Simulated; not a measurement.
# ScPt₃ (AuCu3-type start) from one functional to the next

The compound was started in one structure type and brought to zero pressure at each level (plane-wave PAW code unnamed, Gaussian smearing of 0.05 eV, scalar-relativistic unless SOC, spin–orbit coupling, is named).

Whether the compound forms in this structure isn't claimed.

The cell at PBEsol (neighbours within 15 % of each site's shortest distance, so a longer bond may be listed from one end only): Symmetry: Pm-3m, No. 221, cubic system. Conventional cell: a = 3.951 Å, b = 3.951 Å, c = 3.951 Å, α = 90.00°, β = 90.00°, γ = 90.00°. Sc (site symmetry m-3m) has 12 Pt at 2.79 Å as nearest neighbours. Pt (site symmetry 4/mmm) has 4 Sc at 2.79 Å and 8 Pt at 2.79 Å as nearest neighbours.

```csv
level,cutoff (eV),k-mesh,final group,a (Å),V (Å³/atom),gap (eV),B0 (GPa),E_f (eV/atom)
PBEsol,420,8×8×8,Pm-3m,3.951,15.42,metal,225,-1.06
PBE,420,8×8×8,Pm-3m,4.006,16.08,metal,195,-1.04
```

Volumes against PBE: PBEsol −4.1 %. PBEsol < PBE is the usual order of volumes: a stronger gradient correction lowers the energy of inhomogeneous, expanded densities and so lengthens the bonds (here 1.4 % in length from PBEsol to PBE, a third of the change in volume). The functionals agree on the formation energy within the error of about 0.01 to 0.02 eV/atom.

Spin–orbit coupling is left out, which matters for the heaviest elements here. The PAW datasets are PBE ones. E_f is the formation energy from the elements run alike, at 0 K, without zero-point energy; it is good to about 0.01 eV/atom as a calculation.

All runs used the PAW datasets of the set soft_2.

Wall times with 4 atoms in the input, where recorded: PBE single point (8 runs), 2.1 to 22 s each on 2 threads of Arm Neoverse V1; PBEsol single point (5 runs), 1.8 to 11 s each on 4 threads (processor not recorded). Launch command of the longest: `dft run input.yaml --threads 2 --pin off --max-ram 2662MiB --backend cpu --events-out ev --progress --plain --runs-dir out`. Each time covers all that its run computed. Some hosts were shared with other jobs. The program was a development build.
